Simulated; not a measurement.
# ThSi (CsCl type): the equilibrium volume

Aim: the volume at which the pressure of ThSi (CsCl type) vanishes. The cell was built by placing the elements on the sites of a structure type; the runs don't test whether it is the stable form.

Computed with an electronic-structure code (DFT PBE, scalar-relativistic, plane waves, PAW, unless a step's input says otherwise).

## Step 1: Starting point

It takes space group Pm-3m (No. 221, cubic). Conventional cell: a = 3.864 Å, b = 3.864 Å, c = 3.864 Å, α = 90.00°, β = 90.00°, γ = 90.00°. Th (site symmetry m-3m) is surrounded by 8 Si at 3.35 Å. Si (site symmetry m-3m) is surrounded by 8 Th at 3.35 Å.

Coordinates:

```cif
data_structure
_symmetry_space_group_name_H-M 'Pm-3m'
_symmetry_Int_Tables_number 221
_cell_length_a 3.8642
_cell_length_b 3.8642
_cell_length_c 3.8642
_cell_angle_alpha 90.000
_cell_angle_beta 90.000
_cell_angle_gamma 90.000
_cell_volume 57.70
loop_
_atom_site_label
_atom_site_type_symbol
_atom_site_symmetry_multiplicity
_atom_site_Wyckoff_symbol
_atom_site_fract_x
_atom_site_fract_y
_atom_site_fract_z
_atom_site_occupancy
Th1 Th 1 a 0.00000 0.00000 0.00000 1
Si1 Si 1 b 0.50000 0.50000 0.50000 1
```

## Step 2: The first run (PBE, 6×6×6 mesh)

The input, input.yaml:

```yaml
crystal:
  lattice:
    - [3.864244751, 0.0, 0.0]
    - [0.0, 3.864244751, 0.0]
    - [0.0, 0.0, 3.864244751]
  atoms:
    - { symbol: Th, position: [0.0, 0.0, 0.0] }
    - { symbol: Si, position: [0.5, 0.5, 0.5] }
basis:
  ecutwfc: 420
  ecutrho_ratio: 4
kpoints:
  mp_grid: { grid: [6, 6, 6] }
hamiltonian:
  xc: pbe
scf:
  occupations: { method: gaussian, width: 0.05 }
output:
  forces: true
  stress: true
  eigenvalues: true
```

Run with:

```console
$ dft run input.yaml --threads 2 --pin off --max-ram 3072MiB --backend cpu --events-out ev --progress --plain --runs-dir out
```

What it wrote, cut to the lines that bear on the results:

```text
Warning: RAYON_NUM_THREADS=2 ignored (pool sized by the plan → 2); use --threads N
[...]
Pseudopotentials: kind: paw
Pseudopotential: Th, paw, valence charge 12, recommended cutoff 420 eV (normal), Th.paw
Pseudopotential: Si, paw, valence charge 4, recommended cutoff 420 eV (normal), Si.paw
Functional definition: PBE
[...]
Crystal: 2 atoms, lattice volume = 57.702 Å³
Basis set: ecut = 420 eV, 1141 PW (Γ), exchange–correlation on 54×54×54 points (8 copies of the dense FFT grid, shifted against one another)
Bands: 12, of which v1, the nominal top of the filled ones, is band 8 counted from 1 (7 counted from 0)
Symmetry: 48 space group operations
Space group: Pm-3m (ITA 221), of the structure as read, at distance tolerance 3.9e-5 Å
k-points: 20 of 216
[...]
SCF iter   1: F=—  HF=-13869.812586 eV  |F-HF|=—  |Δ(HF+E_count)|=         —  Δρ=4.15e-3  dr2=7.38e-3  ethr=1.77e-3  ⟨swp⟩=4.2  Hψ=1256  notcnv=0
[...]
SCF iter   6: F=-13869.812677 eV  HF=-13869.812677 eV  |F-HF|=3.21e-9  |Δ(HF+E_count)|=   1.24e-7  Δρ=4.60e-6  dr2=6.17e-9  ethr=6.25e-10  ⟨swp⟩=4.5  Hψ=1225  notcnv=0
[...]
SCF converged after 6 iterations
Free energy (F): -13869.812677 eV
[...]
E sigma→0 (E₀):  -13869.809750 eV
Entropy (-TS):   -0.005852 eV (-2.926 meV/atom)
Fermi energy:    10.805851 eV
[...]
--- Forces (eV/Å), atoms counted from 1 ---
  atom   1  Th    -0.00000000     0.00000000     0.00000000
  atom   2  Si    -0.00000000     0.00000000    -0.00000000
[...]
--- Stress (GPa, compression-positive) ---
      -11.470564      -0.000000       0.000000
        0.000000     -11.470564       0.000000
        0.000000       0.000000     -11.470564
  P = ⅓ Tr σ = -11.4706 GPa (-114.706 kbar)
--- Band table (eV; the first three rows and the last of 20) ---
  k-point 0: bands = ["-29.2096", "-6.7559", "-6.7559", "-6.7559", "2.3664", "9.5691", "9.5691", "11.2137", "11.2137", "11.2137", "12.4388", "12.4388"]
[...]
```

Wall time 1.2 s (2 threads of an x86-64 CPU, shared host); peak memory 0.37 GiB.

Result: volume 28.851 Å³/atom, pressure -11.47 GPa, metallic.

## Step 3: Next volume: 27.409 Å³/atom (PBE, 6×6×6 mesh)

Changes to input.yaml since step 2:

```diff
@@ -2,5 +2,5 @@
   lattice:
-    - [3.864244751, 0.0, 0.0]
-    - [0.0, 3.864244751, 0.0]
-    - [0.0, 0.0, 3.864244751]
+    - [3.798736422, 0.0, 0.0]
+    - [0.0, 3.798736422, 0.0]
+    - [0.0, 0.0, 3.798736422]
   atoms:
```

Run with:

```console
$ dft run input.yaml --threads 2 --pin off --max-ram 3072MiB --backend cpu --events-out ev --progress --plain --runs-dir out
```

What it wrote, cut to the lines that bear on the results:

```text
Warning: RAYON_NUM_THREADS=2 ignored (pool sized by the plan → 2); use --threads N
[...]
[... 4 set-up lines as earlier in the session ...]
[...]
Crystal: 2 atoms, lattice volume = 54.817 Å³
Basis set: ecut = 420 eV, 1045 PW (Γ), exchange–correlation on 54×54×54 points (8 copies of the dense FFT grid, shifted against one another)
Bands: 12, of which v1, the nominal top of the filled ones, is band 8 counted from 1 (7 counted from 0)
[... 1 set-up line as earlier in the session ...]
Space group: Pm-3m (ITA 221), of the structure as read, at distance tolerance 3.8e-5 Å
k-points: 20 of 216
[...]
SCF iter   1: F=—  HF=-13870.000345 eV  |F-HF|=—  |Δ(HF+E_count)|=         —  Δρ=4.37e-3  dr2=8.27e-3  ethr=1.77e-3  ⟨swp⟩=4.2  Hψ=1248  notcnv=0
[...]
SCF iter   6: F=-13869.999866 eV  HF=-13869.999866 eV  |F-HF|=3.59e-9  |Δ(HF+E_count)|=   1.67e-7  Δρ=4.18e-6  dr2=6.13e-9  ethr=6.25e-10  ⟨swp⟩=4.2  Hψ=1086  notcnv=0
[...]
SCF converged after 6 iterations
Free energy (F): -13869.999866 eV
[...]
E sigma→0 (E₀):  -13869.997262 eV
Entropy (-TS):   -0.005209 eV (-2.604 meV/atom)
Fermi energy:    11.491418 eV
[...]
--- Forces (eV/Å), atoms counted from 1 ---
  atom   1  Th    -0.00000000     0.00000000     0.00000000
  atom   2  Si    -0.00000000     0.00000000     0.00000000
[...]
--- Stress (GPa, compression-positive) ---
       -9.204679       0.000000       0.000000
        0.000000      -9.204679       0.000000
       -0.000000       0.000000      -9.204679
  P = ⅓ Tr σ = -9.2047 GPa (-92.047 kbar)
--- Band table (eV; the first three rows and the last of 20) ---
  k-point 0: bands = ["-28.3604", "-5.9008", "-5.9008", "-5.9008", "2.8655", "10.1413", "10.1413", "11.9509", "11.9509", "11.9509", "13.2528", "13.2528"]
[...]
```

Wall time 1.1 s (2 threads of an x86-64 CPU, shared host); peak memory 0.37 GiB.

Result: volume 27.409 Å³/atom, pressure -9.20 GPa, metallic.

## Step 4: Stepping to 26.038 Å³/atom (PBE, 6×6×6 mesh)

Changes to input.yaml since step 3:

```diff
@@ -2,5 +2,5 @@
   lattice:
-    - [3.798736422, 0.0, 0.0]
-    - [0.0, 3.798736422, 0.0]
-    - [0.0, 0.0, 3.798736422]
+    - [3.7343386182, 0.0, 0.0]
+    - [0.0, 3.7343386182, 0.0]
+    - [0.0, 0.0, 3.7343386182]
   atoms:
```

Run with:

```console
$ dft run input.yaml --threads 2 --pin off --max-ram 3072MiB --backend cpu --events-out ev --progress --plain --runs-dir out
```

What it wrote, cut to the lines that bear on the results:

```text
Warning: RAYON_NUM_THREADS=2 ignored (pool sized by the plan → 2); use --threads N
[...]
[... 4 set-up lines as earlier in the session ...]
[...]
Crystal: 2 atoms, lattice volume = 52.076 Å³
Basis set: ecut = 420 eV, 1021 PW (Γ), exchange–correlation on 50×50×50 points (8 copies of the dense FFT grid, shifted against one another)
Bands: 12, of which v1, the nominal top of the filled ones, is band 8 counted from 1 (7 counted from 0)
[... 1 set-up line as earlier in the session ...]
Space group: Pm-3m (ITA 221), of the structure as read, at distance tolerance 3.7e-5 Å
k-points: 20 of 216
[...]
SCF iter   1: F=—  HF=-13870.134823 eV  |F-HF|=—  |Δ(HF+E_count)|=         —  Δρ=4.54e-3  dr2=8.56e-3  ethr=1.77e-3  ⟨swp⟩=4.3  Hψ=1263  notcnv=0
[...]
SCF iter   6: F=-13870.133789 eV  HF=-13870.133789 eV  |F-HF|=1.09e-9  |Δ(HF+E_count)|=   1.31e-7  Δρ=3.42e-6  dr2=3.19e-9  ethr=6.25e-10  ⟨swp⟩=5.6  Hψ=1138  notcnv=0
[...]
SCF converged after 6 iterations
Free energy (F): -13870.133789 eV
[...]
E sigma→0 (E₀):  -13870.131811 eV
Entropy (-TS):   -0.003957 eV (-1.979 meV/atom)
Fermi energy:    12.203754 eV
[...]
--- Forces (eV/Å), atoms counted from 1 ---
  atom   1  Th    -0.00000000     0.00000000     0.00000000
  atom   2  Si    -0.00000000     0.00000000     0.00000000
[...]
--- Stress (GPa, compression-positive) ---
       -6.310869       0.000000       0.000000
        0.000000      -6.310869       0.000000
        0.000000       0.000000      -6.310869
  P = ⅓ Tr σ = -6.3109 GPa (-63.109 kbar)
--- Band table (eV; the first three rows and the last of 20) ---
  k-point 0: bands = ["-27.4834", "-5.0150", "-5.0150", "-5.0150", "3.3936", "10.7347", "10.7347", "12.7233", "12.7233", "12.7233", "14.0942", "14.0942"]
[...]
```

It took 1.3 s on 2 threads of an x86-64 CPU, shared host; peak memory 0.37 GiB.

Read off: volume 26.038 Å³/atom, pressure -6.31 GPa, metallic.

## Step 5: Volume 24.736 Å³/atom (PBE, 6×6×6 mesh)

Changes to input.yaml since step 4:

```diff
@@ -2,5 +2,5 @@
   lattice:
-    - [3.7343386182, 0.0, 0.0]
-    - [0.0, 3.7343386182, 0.0]
-    - [0.0, 0.0, 3.7343386182]
+    - [3.6710325135, 0.0, 0.0]
+    - [0.0, 3.6710325135, 0.0]
+    - [0.0, 0.0, 3.6710325135]
   atoms:
```

Run with:

```console
$ dft run input.yaml --threads 2 --pin off --max-ram 3072MiB --backend cpu --events-out ev --progress --plain --runs-dir out
```

What it wrote, cut to the lines that bear on the results:

```text
Warning: RAYON_NUM_THREADS=2 ignored (pool sized by the plan → 2); use --threads N
[...]
[... 4 set-up lines as earlier in the session ...]
[...]
Crystal: 2 atoms, lattice volume = 49.473 Å³
Basis set: ecut = 420 eV, 949 PW (Γ), exchange–correlation on 50×50×50 points (8 copies of the dense FFT grid, shifted against one another)
Bands: 12, of which v1, the nominal top of the filled ones, is band 8 counted from 1 (7 counted from 0)
[... 2 set-up lines as earlier in the session ...]
k-points: 20 of 216
[...]
SCF iter   1: F=—  HF=-13870.208978 eV  |F-HF|=—  |Δ(HF+E_count)|=         —  Δρ=4.65e-3  dr2=7.98e-3  ethr=1.77e-3  ⟨swp⟩=4.3  Hψ=1263  notcnv=0
[...]
SCF iter   6: F=-13870.208060 eV  HF=-13870.208060 eV  |F-HF|=2.63e-9  |Δ(HF+E_count)|=   8.07e-8  Δρ=2.61e-6  dr2=3.57e-9  ethr=6.25e-10  ⟨swp⟩=5.3  Hψ=1132  notcnv=0
[...]
SCF converged after 6 iterations
Free energy (F): -13870.208060 eV
[...]
E sigma→0 (E₀):  -13870.206318 eV
Entropy (-TS):   -0.003485 eV (-1.742 meV/atom)
Fermi energy:    12.940527 eV
[...]
--- Forces (eV/Å), atoms counted from 1 ---
  atom   1  Th    -0.00000000     0.00000000     0.00000000
  atom   2  Si     0.00000000    -0.00000000     0.00000000
[...]
--- Stress (GPa, compression-positive) ---
       -2.663949       0.000000       0.000000
        0.000000      -2.663949       0.000000
        0.000000       0.000000      -2.663949
  P = ⅓ Tr σ = -2.6639 GPa (-26.639 kbar)
--- Band table (eV; the first three rows and the last of 20) ---
  k-point 0: bands = ["-26.5794", "-4.0985", "-4.0985", "-4.0985", "3.9539", "11.3500", "11.3500", "13.5336", "13.5336", "13.5336", "14.9631", "14.9631"]
[...]
```

Run time: 1.2 s. Hardware: 2 threads of an x86-64 CPU, shared host; peak memory 0.35 GiB.

In short: volume 24.736 Å³/atom, pressure -2.66 GPa, metallic.

## Step 6: Volume 23.977 Å³/atom (PBE, 6×6×6 mesh)

Changes to input.yaml since step 5:

```diff
@@ -2,5 +2,5 @@
   lattice:
-    - [3.6710325135, 0.0, 0.0]
-    - [0.0, 3.6710325135, 0.0]
-    - [0.0, 0.0, 3.6710325135]
+    - [3.6330919109, 0.0, 0.0]
+    - [0.0, 3.6330919109, 0.0]
+    - [0.0, 0.0, 3.6330919109]
   atoms:
```

Run with:

```console
$ dft run input.yaml --threads 2 --pin off --max-ram 3072MiB --backend cpu --events-out ev --progress --plain --runs-dir out
```

What it wrote, cut to the lines that bear on the results:

```text
Warning: RAYON_NUM_THREADS=2 ignored (pool sized by the plan → 2); use --threads N
[...]
[... 4 set-up lines as earlier in the session ...]
[...]
Crystal: 2 atoms, lattice volume = 47.954 Å³
Basis set: ecut = 420 eV, 925 PW (Γ), exchange–correlation on 50×50×50 points (8 copies of the dense FFT grid, shifted against one another)
Bands: 12, of which v1, the nominal top of the filled ones, is band 8 counted from 1 (7 counted from 0)
[... 1 set-up line as earlier in the session ...]
Space group: Pm-3m (ITA 221), of the structure as read, at distance tolerance 3.6e-5 Å
k-points: 20 of 216
[...]
SCF iter   1: F=—  HF=-13870.222049 eV  |F-HF|=—  |Δ(HF+E_count)|=         —  Δρ=4.70e-3  dr2=7.39e-3  ethr=1.77e-3  ⟨swp⟩=4.5  Hψ=1269  notcnv=0
[...]
SCF iter   6: F=-13870.221263 eV  HF=-13870.221263 eV  |F-HF|=2.95e-9  |Δ(HF+E_count)|=   5.64e-8  Δρ=2.25e-6  dr2=3.62e-9  ethr=5.79e-10  ⟨swp⟩=3.3  Hψ=978  notcnv=0
[...]
SCF converged after 6 iterations
Free energy (F): -13870.221263 eV
[...]
E sigma→0 (E₀):  -13870.219455 eV
Entropy (-TS):   -0.003616 eV (-1.808 meV/atom)
Fermi energy:    13.403871 eV
[...]
--- Forces (eV/Å), atoms counted from 1 ---
  atom   1  Th    -0.00000000     0.00000000     0.00000000
  atom   2  Si    -0.00000000     0.00000000     0.00000000
[...]
--- Stress (GPa, compression-positive) ---
       -0.060947       0.000000       0.000000
       -0.000000      -0.060947       0.000000
        0.000000       0.000000      -0.060947
  P = ⅓ Tr σ = -0.0609 GPa (-0.609 kbar)
--- Band table (eV; the first three rows and the last of 20) ---
  k-point 0: bands = ["-26.0165", "-3.5257", "-3.5257", "-3.5257", "4.3111", "11.7352", "11.7352", "14.0453", "14.0453", "14.0453", "15.5050", "15.5050"]
[...]
```

Wall time 1.2 s (2 threads of an x86-64 CPU, shared host); peak memory 0.36 GiB.

Read off: volume 23.977 Å³/atom, pressure -0.06 GPa, metallic.

## Step 7: The same volume on a finer mesh

Changes to input.yaml since step 6:

```diff
@@ -12,3 +12,3 @@
 kpoints:
-  mp_grid: { grid: [6, 6, 6] }
+  mp_grid: { grid: [10, 10, 10] }
 hamiltonian:
```

Run with:

```console
$ dft run input.yaml --threads 2 --pin off --max-ram 3072MiB --backend cpu --events-out ev --progress --plain --runs-dir out
```

What it wrote, cut to the lines that bear on the results:

```text
Warning: RAYON_NUM_THREADS=2 ignored (pool sized by the plan → 2); use --threads N
[...]
[... 4 set-up lines as earlier in the session ...]
[...]
Crystal: 2 atoms, lattice volume = 47.954 Å³
Basis set: ecut = 420 eV, 925 PW (Γ), exchange–correlation on 50×50×50 points (8 copies of the dense FFT grid, shifted against one another)
Bands: 12, of which v1, the nominal top of the filled ones, is band 8 counted from 1 (7 counted from 0)
[... 2 set-up lines as earlier in the session ...]
k-points: 56 of 1000
[...]
SCF iter   1: F=—  HF=-13870.251397 eV  |F-HF|=—  |Δ(HF+E_count)|=         —  Δρ=4.43e-3  dr2=6.63e-3  ethr=1.77e-3  ⟨swp⟩=4.4  Hψ=3565  notcnv=0
[...]
SCF iter   6: F=-13870.251171 eV  HF=-13870.251171 eV  |F-HF|=4.04e-9  |Δ(HF+E_count)|=   7.05e-8  Δρ=5.11e-6  dr2=1.38e-8  ethr=6.25e-10  ⟨swp⟩=4.3  Hψ=3020  notcnv=0
[...]
SCF converged after 6 iterations
Free energy (F): -13870.251171 eV
[...]
E sigma→0 (E₀):  -13870.249694 eV
Entropy (-TS):   -0.002955 eV (-1.477 meV/atom)
Fermi energy:    13.414118 eV
[...]
--- Forces (eV/Å), atoms counted from 1 ---
  atom   1  Th    -0.00000000     0.00000000     0.00000000
  atom   2  Si    -0.00000000     0.00000000     0.00000000
[...]
--- Stress (GPa, compression-positive) ---
       -0.176669       0.000000       0.000000
        0.000000      -0.176669       0.000000
        0.000000       0.000000      -0.176669
  P = ⅓ Tr σ = -0.1767 GPa (-1.767 kbar)
--- Band table (eV; the first three rows and the last of 56) ---
  k-point 0: bands = ["-26.0281", "-3.5347", "-3.5347", "-3.5347", "4.3119", "11.7344", "11.7344", "14.0420", "14.0420", "14.0420", "15.4934", "15.4934"]
[...]
```

Run time: 2 s. Hardware: 2 threads of an x86-64 CPU, shared host; peak memory 0.4 GiB.

In short: volume 23.977 Å³/atom, pressure -0.18 GPa, metallic.

## Step 8: Stepping to 23.881 Å³/atom

Changes to input.yaml since step 7:

```diff
@@ -2,5 +2,5 @@
   lattice:
-    - [3.6330919109, 0.0, 0.0]
-    - [0.0, 3.6330919109, 0.0]
-    - [0.0, 0.0, 3.6330919109]
+    - [3.6282413151, 0.0, 0.0]
+    - [0.0, 3.6282413151, 0.0]
+    - [0.0, 0.0, 3.6282413151]
   atoms:
```

Run with:

```console
$ dft run input.yaml --threads 2 --pin off --max-ram 3072MiB --backend cpu --events-out ev --progress --plain --runs-dir out
```

What it wrote, cut to the lines that bear on the results:

```text
Warning: RAYON_NUM_THREADS=2 ignored (pool sized by the plan → 2); use --threads N
[...]
[... 4 set-up lines as earlier in the session ...]
[...]
Crystal: 2 atoms, lattice volume = 47.763 Å³
Basis set: ecut = 420 eV, 925 PW (Γ), exchange–correlation on 50×50×50 points (8 copies of the dense FFT grid, shifted against one another)
Bands: 12, of which v1, the nominal top of the filled ones, is band 8 counted from 1 (7 counted from 0)
[... 2 set-up lines as earlier in the session ...]
k-points: 56 of 1000
[...]
SCF iter   1: F=—  HF=-13870.251364 eV  |F-HF|=—  |Δ(HF+E_count)|=         —  Δρ=4.43e-3  dr2=6.56e-3  ethr=1.77e-3  ⟨swp⟩=4.5  Hψ=3576  notcnv=0
[...]
SCF iter   6: F=-13870.251174 eV  HF=-13870.251174 eV  |F-HF|=4.69e-9  |Δ(HF+E_count)|=   9.29e-8  Δρ=5.25e-6  dr2=1.47e-8  ethr=6.25e-10  ⟨swp⟩=4.3  Hψ=3054  notcnv=0
[...]
SCF converged after 6 iterations
Free energy (F): -13870.251174 eV
[...]
E sigma→0 (E₀):  -13870.249672 eV
Entropy (-TS):   -0.003004 eV (-1.502 meV/atom)
Fermi energy:    13.475859 eV
[...]
--- Forces (eV/Å), atoms counted from 1 ---
  atom   1  Th    -0.00000000     0.00000000     0.00000000
  atom   2  Si    -0.00000000     0.00000000    -0.00000000
[...]
--- Stress (GPa, compression-positive) ---
        0.179336       0.000000       0.000000
       -0.000000       0.179336       0.000000
        0.000000       0.000000       0.179336
  P = ⅓ Tr σ = 0.1793 GPa (1.793 kbar)
--- Band table (eV; the first three rows and the last of 56) ---
  k-point 0: bands = ["-25.9550", "-3.4602", "-3.4602", "-3.4602", "4.3588", "11.7846", "11.7846", "14.1089", "14.1089", "14.1089", "15.5639", "15.5639"]
[...]
```

Wall time 2.3 s (2 threads of an x86-64 CPU, shared host); peak memory 0.4 GiB.

In short: volume 23.881 Å³/atom, pressure 0.18 GPa, no gap.

## Step 9: Next volume: 23.929 Å³/atom

Changes to input.yaml since step 8:

```diff
@@ -2,5 +2,5 @@
   lattice:
-    - [3.6282413151, 0.0, 0.0]
-    - [0.0, 3.6282413151, 0.0]
-    - [0.0, 0.0, 3.6282413151]
+    - [3.630673034, 0.0, 0.0]
+    - [0.0, 3.630673034, 0.0]
+    - [0.0, 0.0, 3.630673034]
   atoms:
```

Run with:

```console
$ dft run input.yaml --threads 2 --pin off --max-ram 3072MiB --backend cpu --events-out ev --progress --plain --runs-dir out
```

What it wrote, cut to the lines that bear on the results:

```text
Warning: RAYON_NUM_THREADS=2 ignored (pool sized by the plan → 2); use --threads N
[...]
[... 4 set-up lines as earlier in the session ...]
[...]
Crystal: 2 atoms, lattice volume = 47.859 Å³
Basis set: ecut = 420 eV, 925 PW (Γ), exchange–correlation on 50×50×50 points (8 copies of the dense FFT grid, shifted against one another)
Bands: 12, of which v1, the nominal top of the filled ones, is band 8 counted from 1 (7 counted from 0)
[... 2 set-up lines as earlier in the session ...]
k-points: 56 of 1000
[...]
SCF iter   1: F=—  HF=-13870.251437 eV  |F-HF|=—  |Δ(HF+E_count)|=         —  Δρ=4.43e-3  dr2=6.61e-3  ethr=1.77e-3  ⟨swp⟩=4.5  Hψ=3577  notcnv=0
[...]
SCF iter   6: F=-13870.251222 eV  HF=-13870.251222 eV  |F-HF|=4.68e-9  |Δ(HF+E_count)|=   9.61e-8  Δρ=5.37e-6  dr2=1.48e-8  ethr=6.25e-10  ⟨swp⟩=4.3  Hψ=3046  notcnv=0
[...]
SCF converged after 6 iterations
Free energy (F): -13870.251222 eV
[...]
E sigma→0 (E₀):  -13870.249732 eV
Entropy (-TS):   -0.002979 eV (-1.490 meV/atom)
Fermi energy:    13.444875 eV
[...]
--- Forces (eV/Å), atoms counted from 1 ---
  atom   1  Th    -0.00000000    -0.00000000     0.00000000
  atom   2  Si    -0.00000000     0.00000000    -0.00000000
[...]
--- Stress (GPa, compression-positive) ---
        0.000280      -0.000000       0.000000
       -0.000000       0.000280       0.000000
        0.000000       0.000000       0.000280
  P = ⅓ Tr σ = 0.0003 GPa (0.003 kbar)
--- Band table (eV; the first three rows and the last of 56) ---
  k-point 0: bands = ["-25.9917", "-3.4976", "-3.4976", "-3.4976", "4.3353", "11.7594", "11.7594", "14.0753", "14.0753", "14.0753", "15.5285", "15.5285"]
[...]
```

It took 2.2 s on 2 threads of an x86-64 CPU, shared host; peak memory 0.39 GiB.

This gives: volume 23.929 Å³/atom, pressure 0.00 GPa, no gap.

## Step 10: The way to zero pressure

```csv
step,level,mesh,relaxed,volume (Å³/atom),pressure (GPa)
2,PBE,6×6×6,nothing,28.851,-11.47
3,PBE,6×6×6,nothing,27.409,-9.20
4,PBE,6×6×6,nothing,26.038,-6.31
5,PBE,6×6×6,nothing,24.736,-2.66
6,PBE,6×6×6,nothing,23.977,-0.06
7,PBE,10×10×10,nothing,23.977,-0.18
8,PBE,10×10×10,nothing,23.881,0.18
9,PBE,10×10×10,nothing,23.929,0.00
```

How the cell compares, before and after:

| cell as typed | before | after | change |
| --- | --- | --- | --- |
| a (Å) | 3.864 | 3.631 | -6.0 % |
| b (Å) | 3.864 | 3.631 | -6.0 % |
| c (Å) | 3.864 | 3.631 | -6.0 % |
| volume (Å³/atom) | 28.851 | 23.929 | -17.1 % |
| shortest distance (Å) | 3.347 | 3.144 | -6.0 % |
| space group | Pm-3m | Pm-3m | same |

## Step 11: Results

```
         quantity                                                                      value
           volume                                                             23.929 Å³/atom
         pressure                                                                   0.00 GPa
conventional cell  a = 3.631 Å, b = 3.631 Å, c = 3.631 Å, α = 90.00°, β = 90.00°, γ = 90.00°
  gap on the mesh                                                               none (metal)
```

What this shows: Over the 8 runs shown the cell moved from 28.85 to 23.93 Å³/atom, a change of -17.1 %, where the pressure is zero within 0.01 GPa. Spin–orbit coupling is left out, though the cell holds Th; in elements this heavy it can shift levels and gaps by tenths of an eV.
